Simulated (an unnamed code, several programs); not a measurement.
Zn3HgS4, ordered on the zincblende lattice (I-42m) with 8 atoms a cell, relaxed with r2SCAN in the unnamed code (plane waves, PAW): space group I-42m (No. 121), tetragonal; a = 5.525 Å, c = 11.001 Å in the conventional setting, 20.99 Å³ an atom. Zn has 4 S at 2.35 Å; S has 3 Zn at 2.33–2.35 Å and 1 Hg at 2.54 Å; Zn has 4 S at 2.33 Å; Hg has 4 S at 2.54 Å. The cell was then scaled with its shape and fractional coordinates held, which makes it stiffer than a relaxed compression. Values at 0 K without nuclear motion; spin polarisation is off, and the phase may be a hypothetical one.

| V (Å³/atom) | E (meV/atom) |
| --- | --- |
| 19.728 | 19.31 |
| 20.987 | 0.00 |
| 21.616 | 4.12 |
| 22.246 | 15.59 |

Question: Pass a cubic E = c₀ + c₁u + c₂u² + c₃u³, with u = V − 21.144 Å³, through these points.

Answer: c₀ = 0.27, c₁ = +3.381, c₂ = 10.572, c₃ = -0.9272 (meV and Å³).

Question: Where is the minimum, and what bulk modulus follows?

Answer: dE/du = 0 at u = -0.157, so V₀ = 20.99 Å³. B = V₀ d²E/dV² = 20.99 × (2c₂ + 6c₃u) = 20.99 × 22.016 = 462 meV/Å³, and 1 meV/Å³ is 0.16022 GPa: 74 GPa. A third-order Birch-Murnaghan fit to all five points gives 20.99 Å³ and 73 GPa.

Question: Predict the energy and the pressure at the withheld volume, 20.357 Å³.

Answer: With u = -0.787: E ≈ 4.61 meV and P = −dE/dV ≈ +2.40 GPa. The run gives 4.55 meV and, from its stress, +2.39 GPa.

Time and hardware: 5 of the runs behind this (r2SCAN single point; inputs of 8 atoms) needed 23 to 26 s of wall time each (median 25 s), on 2 threads of Arm Neoverse V2. Launch command: `dft run input.yaml --threads 2 --pin off --max-ram 3686MiB --backend cpu --events-out ev --progress --plain --runs-dir out`. The hosts were shared with other jobs. The unnamed code was a development build.
